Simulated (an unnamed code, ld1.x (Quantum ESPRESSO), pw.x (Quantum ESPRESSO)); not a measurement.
## From atom to crystal: ultrasoft potential for Au (Z = 79)

```
Element                 : Au (Z = 79)
Generator               : ld1.x (Quantum ESPRESSO) 7.5
Type                    : ultrasoft
Functional              : PBE
Relativity              : scalar-relativistic
Frozen core             : [Xe] 4f14
Valence charge          : 11
Reference configuration : 5d10 6s1 6p0
Partial waves           : 6s (bound): rcut 1.90, rcutus 2.20 bohr; 6s channel at 1.1 Ry: rcut 1.90, rcutus 2.20 bohr; 6p (bound, empty): rcut 3.45, rcutus 3.70 bohr; 6p channel at 0.95 Ry: rcut 3.45, rcutus 3.70 bohr; 5d (bound): rcut 1.50, rcutus 1.80 bohr; 5d channel at 0.9 Ry: rcut 1.50, rcutus 1.80 bohr
Local potential         : all-electron potential smoothed inside 3.70 bohr (lloc = -1)
Core correction         : none
Augmentation charge     : PSQ, inside the norm-conserving radii
```

Atomic tests: cutoffs needed: 35 Ry and 55 Ry (the cutoffs (Ry, on a coarse ladder) from which the occupation-weighted sum of valence levels, in a spherical-Bessel basis at the reference potential, stays within 10 and 1 mRy of its value at 400 Ry); ghost test: no extra level below or beside the all-electron valence levels (s, p, d, f tested) (spherical-Bessel basis up to 400 Ry, 20 bohr box); configuration tests: test run stopped at test 1 of 7 (negative rho).

Crystal test: fcc Au in pw.x 7.5, no spin, 14³ k-points, Fermi–Dirac smearing 0.01 Ry, cutoffs 70/560 Ry. The reference is all-electron LAPW (unnamed code) with the same functional, mesh and smearing; V0 and B0 come from Birch–Murnaghan fits to the pressures at five volumes. Errors are pseudo minus all-electron; Δ is the rms difference of the E(V) curves that follow from these fits, minima aligned, over ±6 % about the mean V0. Mesh and smearing are coarse, so the numbers serve the comparison and aren't converged zero-temperature values; the lattice is a test structure that the element need not adopt.

All-electron: a0 = 4.158 Å (V0 = 17.97 Å³/atom), B0 = 139.3 GPa.

Question: How far does the potential miss the all-electron equation of state?

Answer: mean pressure error (GPa): +9.73; a0 (Å): 4.240; a0 error (%): +1.97; B0 error (%): +3.4; Δ (meV/atom): 34.6. The largest radius (3.70 bohr) exceeds half the bond length (2.79 bohr), so the spheres overlap, which is one possible source of error among others. This is a poor potential for the solid. Atomic configuration tests: test run stopped at test 1 of 7 (negative rho).

```json
{"V (Å³/atom)": "17.249", "P all-electron (GPa)": "6.44", "P pseudo (GPa)": "19.62"}
{"V (Å³/atom)": "17.703", "P all-electron (GPa)": "2.17", "P pseudo (GPa)": "13.38"}
{"V (Å³/atom)": "18.157", "P all-electron (GPa)": "-1.41", "P pseudo (GPa)": "8.07"}
{"V (Å³/atom)": "18.611", "P all-electron (GPa)": "-4.40", "P pseudo (GPa)": "3.63"}
{"V (Å³/atom)": "19.065", "P all-electron (GPa)": "-6.89", "P pseudo (GPa)": "-0.10"}
```

Question: At the middle volume, how do free energy and pressure move when the wave cutoff is lowered (ecutrho held at 560 Ry)?

Answer:

| cutoff (Ry) | shift of F (meV/atom) | shift of P (GPa) |
| --- | --- | --- |
| 32 | +152.9 | -9.39 |
| 42 | +67.9 | -1.02 |
| 56 | +4.5 | -0.38 |

Input at the middle volume:

```
&control
  calculation='scf', prefix='x', pseudo_dir='./', outdir='./tmp', tstress=.true., disk_io='none'
/
&system
  ibrav=0, nat=1, ntyp=1, ecutwfc=70, ecutrho=560, nbnd=13,
  occupations='smearing', smearing='fd', degauss=0.01
/
&electrons
  conv_thr=1e-09, mixing_beta=0.4, electron_maxstep=70
/
ATOMIC_SPECIES
Au 1.0 Au.UPF
CELL_PARAMETERS angstrom
  0.00000000 2.08611398 2.08611398
  2.08611398 0.00000000 2.08611398
  2.08611398 2.08611398 0.00000000
ATOMIC_POSITIONS crystal
Au 0.0000 0.0000 0.0000
K_POINTS automatic
14 14 14 0 0 0
```

```bash
pw.x < Au.scf.in > Au.scf.out
```

Lines of the output:

```
Message from routine setup:
     using ibrav=0 with symmetry is DISCOURAGED, use correct ibrav instead
     lattice parameter (alat)  =       5.5751  a.u.
     unit-cell volume          =     122.5295 (a.u.)^3
     number of electrons       =        11.00
     number of Kohn-Sham states=           13
     kinetic-energy cutoff     =      70.0000  Ry
     charge density cutoff     =     560.0000  Ry
     scf convergence threshold =      1.0E-09
     Exchange-correlation= PBE
     number of k points=   104  Fermi-Dirac smearing, width (Ry)=  0.0100
     iteration #  1     ecut=    70.00 Ry     beta= 0.40
     total energy              =     -67.62610621 Ry
     estimated scf accuracy    <       0.08693333 Ry
     iteration #  2     ecut=    70.00 Ry     beta= 0.40
     total energy              =     -67.61121005 Ry
     estimated scf accuracy    <       0.97917356 Ry
     iteration #  3     ecut=    70.00 Ry     beta= 0.40
     total energy              =     -67.63614446 Ry
     estimated scf accuracy    <       0.01282998 Ry
     iteration #  4     ecut=    70.00 Ry     beta= 0.40
     total energy              =     -67.63599276 Ry
     estimated scf accuracy    <       0.00075296 Ry
     iteration #  5     ecut=    70.00 Ry     beta= 0.40
     total energy              =     -67.63601057 Ry
     estimated scf accuracy    <       0.00093755 Ry
     iteration #  6     ecut=    70.00 Ry     beta= 0.40
     total energy              =     -67.63632754 Ry
     estimated scf accuracy    <       0.00000317 Ry
     iteration #  7     ecut=    70.00 Ry     beta= 0.40
     total energy              =     -67.63632926 Ry
     estimated scf accuracy    <       0.00000130 Ry
     iteration #  8     ecut=    70.00 Ry     beta= 0.40
     total energy              =     -67.63632935 Ry
     estimated scf accuracy    <       0.00000570 Ry
     iteration #  9     ecut=    70.00 Ry     beta= 0.40
     total energy              =     -67.63632952 Ry
     estimated scf accuracy    <       0.00000002 Ry
     iteration # 10     ecut=    70.00 Ry     beta= 0.40
     total energy              =     -67.63632952 Ry
     estimated scf accuracy    <          9.1E-09 Ry
     iteration # 11     ecut=    70.00 Ry     beta= 0.40
     the Fermi energy is    14.4011 ev
!    total energy              =     -67.63632952 Ry
     estimated scf accuracy    <          3.0E-10 Ry
     smearing contrib. (-TS)   =      -0.00147288 Ry
     The total energy is F=E-TS. E is the sum of the following terms:
     one-electron contribution =       4.32802928 Ry
     hartree contribution      =       8.94887707 Ry
     xc contribution           =     -10.54869791 Ry
     ewald contribution        =     -70.36306508 Ry
     convergence has been achieved in  11 iterations
          total   stress  (Ry/bohr**3)                   (kbar)     P=       80.65
     Message from routine punch:
     Nothing written, as per user request (disk_io='none')
```

The run at the middle volume (104 k-points, 11 iterations) took about 23 s on one core of a shared host (Intel(R) Xeon(R) Platinum 8488C, 192 threads, 744 GiB, load 50).
